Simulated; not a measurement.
## TeO2 in the fluorite structure

Method: PBEsol, scalar-relativistic; no spin polarisation; PAW, 420 eV, Γ-centred 10×10×10 mesh, 0.05 eV Gaussian smearing; PAW files: the program's generated set soft_2.

Space group Fm-3m (No. 225). a = 5.324 Å, b = 5.324 Å, c = 5.324 Å, α = 90.00°, β = 90.00°, γ = 90.00°
```tsv
atom	site	symmetry	x	y	z
Te	4a	m-3m	0.0000	0.0000	0.0000
O	8c	-43m	0.2500	0.7500	0.7500
```

The start was a prototype's sites filled with these elements. The Crystallography Open Database lists the compound in space groups Pbca, P41212, so this is a trial structure.

Question: Which orbitals make up the states within about 0.6 eV of each band edge?

Answer: Valence edge: O 2p 78 %, Te 5s 22 %. Conduction edge: Te 5p 73 %, O 2s 14 %, O 2p 12 %. Shares are among the projected shells; the gap is 0.72 eV.

Density of states (tetrahedra, averaged over 0.4 eV; states/eV per cell of 3 atoms; energy in eV from the Fermi level; projections on Löwdin-orthogonalised atomic orbitals, summed over sites):

```tsv
E	total	O 2p	Te 5p	Te 5s	O 2s
-6.45	1.72	1.14	0.51	0.00	0.06
-6.05	2.10	1.40	0.59	0.00	0.08
-5.65	2.09	1.42	0.58	0.01	0.06
-5.25	1.48	1.02	0.39	0.01	0.06
-4.85	1.09	0.78	0.25	0.01	0.05
-4.45	0.85	0.64	0.16	0.01	0.04
-4.05	1.29	1.09	0.14	0.01	0.03
-3.65	1.70	1.50	0.12	0.01	0.03
-3.25	1.89	1.72	0.10	0.01	0.02
-2.85	2.16	2.02	0.07	0.01	0.02
-2.45	2.52	2.40	0.04	0.02	0.01
-2.05	2.63	2.45	0.02	0.10	0.01
-1.65	1.05	0.80	0.01	0.18	0.01
-1.25	1.61	1.20	0.01	0.35	0.00
-0.85	1.38	1.05	0.01	0.30	0.00
-0.45	0.30	0.24	0.00	0.06	0.00
-0.05	0.00	0.00	0.00	0.00	0.00
0.35	0.02	0.00	0.02	0.00	0.00
0.75	0.26	0.03	0.18	0.00	0.04
1.15	0.55	0.10	0.37	0.01	0.06
1.55	0.72	0.16	0.47	0.01	0.06
1.95	0.85	0.21	0.54	0.00	0.06
2.35	1.02	0.28	0.63	0.00	0.07
2.75	1.24	0.37	0.76	0.00	0.07
3.15	1.66	0.52	1.01	0.00	0.08
3.55	2.21	0.73	1.34	0.00	0.07
3.95	2.96	1.00	1.77	0.00	0.08
```

Semilocal functionals underestimate band gaps, commonly by a third or more. For elements this heavy, spin–orbit coupling would shift levels and gaps; it isn't included here. A displaced or strained copy of the relaxed cell lay 9.9 meV/atom lower, so the structure isn't a true minimum at this level.

Of two timed runs behind this (PBEsol single point; inputs of 3 atoms), the shorter needed 3.2 s of wall time and the longer 3.6 s, on 4 threads (processor not recorded). The program was a development build.
